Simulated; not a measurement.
Calculated with an electronic-structure code: MnSe, single run

Launch command:

```bash
dft run input.yaml --threads 1 --pin off --max-ram 2560MiB --backend cpu --events-out ev --progress --plain --runs-dir out
```

Input:

```yaml
crystal:
  lattice:
    - [0.0, 2.917303, 2.917303]
    - [2.917303, 0.0, 2.917303]
    - [2.917303, 2.917303, 0.0]
  atoms:
    - { symbol: Mn, position: [0.0, 0.0, 0.0] }
    - { symbol: Se, position: [0.25, 0.25, 0.25] }
  symmetry: { tolerance: 0.0003 }
kpoints:
  mp_grid: { grid: [5, 5, 5], shift: [0, 0, 0] }
magnetization:
  spin_polarized: true
  spin_orbit: true
scf:
  occupations: { method: fermi_dirac }
  max_iter: 100
hamiltonian:
  pseudopotentials: { kind: nc }
  xc: pbesol
  hubbard:
    projectors: all-electron-ortho-atomic
    sites: [{ species: Mn, l: d, u: 5.48, j: 0.9 }]
basis:
  ecutwfc: 420
output:
  forces: true
  stress: true
  eigenvalues: true
```

Origin of the cell: a known structure type with other elements, at an estimated volume, so it need not be a known compound.

Output:

```
Error: 2 input errors — fix all and re-run
  1. inconsistent input (magnetization.spin_orbit, magnetization.noncollinear): true requires noncollinear: true — spin–orbit coupling acts on 2-spinor wavefunctions; set both flags
  2. inconsistent input (magnetization.spin_orbit, hamiltonian.pseudopotentials.kind): true requires a fully-relativistic hamiltonian.pseudopotentials.kind (nc_fr or paw_fr), or kind: all_electron without datasets and paw, which then solves Dirac's equation on LAPW. paw_fr resolves this project's PAW files (source: dft) by j as it reads them
```

Problem. What is wrong with this input?

Solution. It holds spin-orbit coupling on scalar files: `magnetization` typed as { spin_polarized: true, spin_orbit: true }; `hamiltonian.pseudopotentials` typed as { kind: nc }. The program refused the input.

Timing: the run behind this (2 atoms in its input) lasted 0.02 s of wall time on one thread of Arm Neoverse V2. The host was shared, and the program was a development build.
